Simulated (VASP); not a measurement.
Here is a VASP 6.6.1 calculation.

File POSCAR:

```
H4CN2O
1.0
    5.5780000000      0.0000000000      0.0000000000
    0.0000000000      5.5780000000      0.0000000000
    0.0000000000      0.0000000000      4.6860000000
H C N O
8 2 4 2
Direct
    0.2596666874      0.7596666874      0.2843868736
    0.7596666874      0.7403333126      0.7156131264
    0.7403333126      0.2403333126      0.2843868736
    0.2403333126      0.2596666874      0.7156131264
    0.1438314576      0.6438314576      0.9625862600
    0.6438314576      0.8561685424      0.0374137400
    0.8561685424      0.3561685424      0.9625862600
    0.3561685424      0.1438314576      0.0374137400
    0.0000000000      0.5000000000      0.3298991444
    0.5000000000      0.0000000000      0.6701008556
    0.1460319907      0.6460319907      0.1801429832
    0.6460319907      0.8539680093      0.8198570168
    0.8539680093      0.3539680093      0.1801429832
    0.3539680093      0.1460319907      0.8198570168
    0.0000000000      0.5000000000      0.6015264419
    0.5000000000      0.0000000000      0.3984735581
```

INCAR.step1

```
SYSTEM = H4CN2O
  ALGO = Normal
  EDIFF = 1E-4
  ENCUT = 520
  GGA = PE
  ISMEAR = -1
  LASPH = .TRUE.
  LCHARG = .FALSE.
  LREAL = Auto
  LWAVE = .TRUE.
  NBANDS = 38
  NELM = 100
  PREC = Accurate
  SIGMA = 0.02
```

File INCAR.step2:

```
SYSTEM = H4CN2O
  ALGO = Normal
  EDIFF = 1E-8
  ENCUT = 520
  ISIF = 2
  ISMEAR = -1
  ISTART = 1
  LASPH = .TRUE.
  LCHARG = .FALSE.
  LEFG = .TRUE.
  LMIXTAU = .TRUE.
  LREAL = Auto
  LWAVE = .FALSE.
  METAGGA = R2SCAN
  NBANDS = 38
  NELM = 100
  PREC = Accurate
  SIGMA = 0.02
```

Contents of KPOINTS:

```
k-points
0
G
  4 4 5
  0 0 0
```

Potentials or basis: VASP PAW PBE potentials, release 64 (H, C, N, O).

Launch:

```sh
$ cat potpaw_PBE.64/H/POTCAR potpaw_PBE.64/C/POTCAR potpaw_PBE.64/N/POTCAR potpaw_PBE.64/O/POTCAR > POTCAR
$ cp INCAR.step1 INCAR
$ mpirun -np 1 vasp_std > vasp.out
$ cp INCAR.step2 INCAR
$ mpirun -np 1 vasp_std > vasp.out
```

Problem. Estimate the largest force.

Solution. 0.295 eV/Å.

Problem. Predict the pressure.

Solution. -2.0 GPa.

Electric field gradients, principal values (V/Å²):
```csv
atom,Vxx,Vyy,Vzz
1 H,-12.947,-19.193,32.140
2 H,-12.947,-19.193,32.140
3 H,-12.947,-19.193,32.140
4 H,-12.947,-19.193,32.140
5 H,-13.304,-19.510,32.815
6 H,-13.304,-19.510,32.815
7 H,-13.304,-19.510,32.815
8 H,-13.304,-19.510,32.815
9 C,-18.114,-20.095,38.208
10 C,-18.114,-20.095,38.208
11 N,26.434,50.581,-77.014
12 N,26.434,50.581,-77.014
13 N,26.434,50.581,-77.014
14 N,26.434,50.581,-77.014
15 O,-1.701,-126.293,127.995
16 O,-1.701,-126.293,127.995
```

Caveat: the PAW data sets were made with another functional, which shifts forces and pressure a little.

Timing: the VASP run behind this (16 atoms in its input) took 7.9 min on one MPI rank of AMD EPYC 7R13 (Zen 3). The host was shared, so the time is rough.
